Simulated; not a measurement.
# What DFT gives for InOF

```
CELL_PARAMETERS angstrom
-4.02314 -0.06542 3.52298
4.06698 -0.02681 3.57503
0.04545 5.00878 3.48228
ATOMIC_POSITIONS crystal
O 0.72855 0.97993 0.53973
O 0.02336 0.23930 0.96320
O 0.24205 0.02444 0.48307
O 0.98466 0.75315 0.02686
F 0.52110 0.49130 0.01311
F 0.00081 0.51889 0.46232
F 0.55516 0.52640 0.46764
F 0.50249 0.99328 0.01673
In 0.68135 0.35020 0.29014
In 0.05319 0.89090 0.28852
In 0.27459 0.64297 0.79023
In 0.91801 0.05087 0.75630
```

Level: r2SCAN, no spin polarisation; 500 eV; 4×4×4 Γ-centred mesh; fermi-dirac occupations (width 0.1 eV); the program, fixed geometry.

(1) Is there a gap, and of what kind?

(2) Which atom feels the largest force, and which way?

(3) Describe some of the short contacts.

(4) Is it stable against the elements?

(5) What does the stress say?

Origin: a strained cell with displaced atoms, so it need not be a known compound. Caveats: atoms or cell far from equilibrium.

Answers

(1) The gap is 2.18 eV, direct at the points sampled. A semilocal functional usually gives too small a gap.

(2) The largest is on In9: 11.14 eV/Å, components (-7.45, -5.00, -6.61). It makes 171° with the line to a nearest neighbour, F7 at 1.72 Å, pointing away from it.

(3) F–In at 1.72 Å: least valence density 1.24 e/Å³ and ELF 0.20 there. O–In at 1.99 Å: least valence density 0.74 e/Å³ and ELF 0.18 there. Both are smooth PAW fields, read partly inside the augmentation spheres.

(4) -1.97 eV an atom against the elements' usual phases (free molecules for gases, crystals otherwise, with no correction for O₂ or N₂), so it is bound against them; other compounds may still compete. Relaxing would lower it.

(5) The pressure is 20.2 GPa (compression positive), so with the atoms held at these fractions the cell would first expand; the forces are large, so a full relaxation may end otherwise. The principal stresses 8.3, 16.5, 35.9 GPa differ, so its shape would change too.

Time and hardware: the run behind this (12 atoms in its input) took 79 s of wall time on 2 threads (processor not recorded). Launch command: `dft run input.yaml --threads 2 --pin off --max-ram 2560MiB --backend cpu --events-out ev --progress --plain --runs-dir out`. The program was a development build.
